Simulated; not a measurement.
## LiV₂O₄, a known structure type with other elements, at an estimated volume

```
Li V O
1.0
     0.00000    4.08046    4.08046
     4.08046    0.00000    4.08046
     4.08046    4.08046    0.00000
Li V O
2 4 8
Direct
  0.00000 0.00000 0.00000
  0.25000 0.25000 0.25000
  0.62500 0.62500 0.62500
  0.12500 0.62500 0.62500
  0.62500 0.62500 0.12500
  0.62500 0.12500 0.62500
  0.38800 0.38800 0.38800
  0.41400 0.86200 0.86200
  0.38800 0.38800 0.83600
  0.86200 0.41400 0.86200
  0.83600 0.38800 0.38800
  0.86200 0.86200 0.86200
  0.38800 0.83600 0.38800
  0.86200 0.86200 0.41400
```

Single point with PBE, with U_eff = 5.88 eV on V d (all-electron-ortho-atomic projectors), collinear spin. Cutoff 420 eV, PAW datasets, 5×5×5 Γ-centred k mesh, fermi-dirac filling (width 0.0309 eV).

Magnetic state (reached from a saved solution, and it need not be the lowest): V3 up, V4 down, V5 up, V6 down.

Forces: The largest is on O11 (and as large on other atoms): 2.02 eV/Å, components (0.48, 1.37, 1.40). It makes 72° with the line to a nearest neighbour, V3 at 1.94 Å.
Contacts: V–O at 1.94 Å: least valence density 0.77 e/Å³ and ELF 0.25 there. Li–O at 1.95 Å: least valence density 0.19 e/Å³ and ELF 0.05 there, a closed-shell (ionic or weak) contact. Both are smooth PAW fields, read partly inside the augmentation spheres.
Electronic structure: The gap is 1.91 eV, indirect or between spins (the least direct gap found is 1.94 eV).
Charges: Bader charges in e: Li +0.89, V +1.95 to +2.22, O -1.27. In the mean V gives up most and O takes most.

Origin: a known structure type with other elements, at an estimated volume, so it need not be a known compound. Caveats: atoms or cell far from equilibrium.

It took 4.1 min on 2 threads of AMD EPYC 7R43 64-Core Processor (Zen 3), with other jobs on the host, peak memory 1.7 GiB, starting from a saved density. The time holds forces, stress, Bader, DOS, bands, ELF.
